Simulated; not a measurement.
All numbers below come from an electronic-structure code, DFT PBE, scalar-relativistic, plane waves, PAW. All cells share a 420 eV cutoff and Γ-centred k meshes spaced at most about 0.3 Å⁻¹ (about 0.25 or finer for metals, 2π included). No spin polarisation.

Temperature and zero-point effects are left out.

Task: Which of these relaxed structures of Sn2TeO3 is the lowest in energy?
A.

Space group P-4m2 (No. 115). a = 3.371 Å, b = 3.371 Å, c = 9.631 Å, α = 90.00°, β = 90.00°, γ = 90.00°
```tsv
atom	site	symmetry	x	y	z
Sn	2g	2mm.	0.5000	0.0000	0.6441
Te	1b	-4m2	0.5000	0.5000	0.0000
O	2g	2mm.	0.5000	0.0000	0.4196
O	1a	-4m2	0.0000	0.0000	0.0000
```

B.

Space group P4/mmm (No. 123). a = 3.003 Å, b = 3.003 Å, c = 13.071 Å, α = 90.00°, β = 90.00°, γ = 90.00°
```json
{"atom": "Sn", "site": "2g", "symmetry": "4mm", "x": "0.0000", "y": "0.0000", "z": "0.3685"}
{"atom": "Te", "site": "1a", "symmetry": "4/mmm", "x": "0.0000", "y": "0.0000", "z": "0.0000"}
{"atom": "O", "site": "2h", "symmetry": "4mm", "x": "0.5000", "y": "0.5000", "z": "0.2965"}
{"atom": "O", "site": "1d", "symmetry": "4/mmm", "x": "0.5000", "y": "0.5000", "z": "0.5000"}
```

Result: A. The other, B, lies 0.34 eV/atom higher. Counting O or Te atoms around Sn (for each partner element, those within 1.25 times its shortest distance or 1.15 times the sum of covalent radii, where it is the nearest in units of that sum or under 1.3; a plus sign parts groups by distance over the sum of covalent radii): A has Sn 1+4; B has Sn 4+4. B holds Te–Te nets (shortest 3.00 Å); in A the shortest Te–Te distance is 3.37 Å, near bonding range too. Both come from invented guesses.

No dispersion correction is applied, so the spacing and binding between layers, chains or molecules are poorly described (P-4m2, P4/mmm), and this can change margins and order among such cells. These runs have no spin–orbit coupling, which can matter for Te. Cells relaxed within their symmetry can be saddle points. Some types were kept out of the candidates beforehand, so the set may lack a known form.
